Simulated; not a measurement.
Relaxed free-standing sheet of HC (a trial structure of the chair type):

```yaml
crystal:
  lattice:
    - [2.53258, 0.00000, 0.00000]
    - [-1.26629, 2.19327, 0.00000]
    - [0.00000, 0.00000, 32.00000]
  periodic: [true, true, false]
  atoms:
    - { symbol: C, position: [0.33333, 0.66667, 0.50716] }
    - { symbol: C, position: [0.66667, 0.33333, 0.49284] }
    - { symbol: H, position: [0.33333, 0.66667, 0.54182] }
    - { symbol: H, position: [0.66667, 0.33333, 0.45818] }
```

All numbers below come from an electronic-structure code, DFT PBE+D3(BJ), scalar-relativistic, plane waves, PAW. Cutoff 420 eV; k points 12×12×1 on the computed 4-atom cell (Γ-centred); Gaussian smearing, width 0.02 eV; no spin polarisation. The sheet is isolated along c (Coulomb cut-off).

```json
{
  "Band gap on the sampled k points": "3.43 eV",
  "Least direct gap": "3.43 eV (the gap is direct)",
  "Ionisation potential from the Kohn-Sham band edge": "4.72 eV",
  "Electron affinity from the Kohn-Sham band edge": "1.28 eV"
}
```

The PBE+D3(BJ) single point behind this (4 atoms in its input) took 50 s (wall time) on one thread (processor not recorded). The program was a development build.
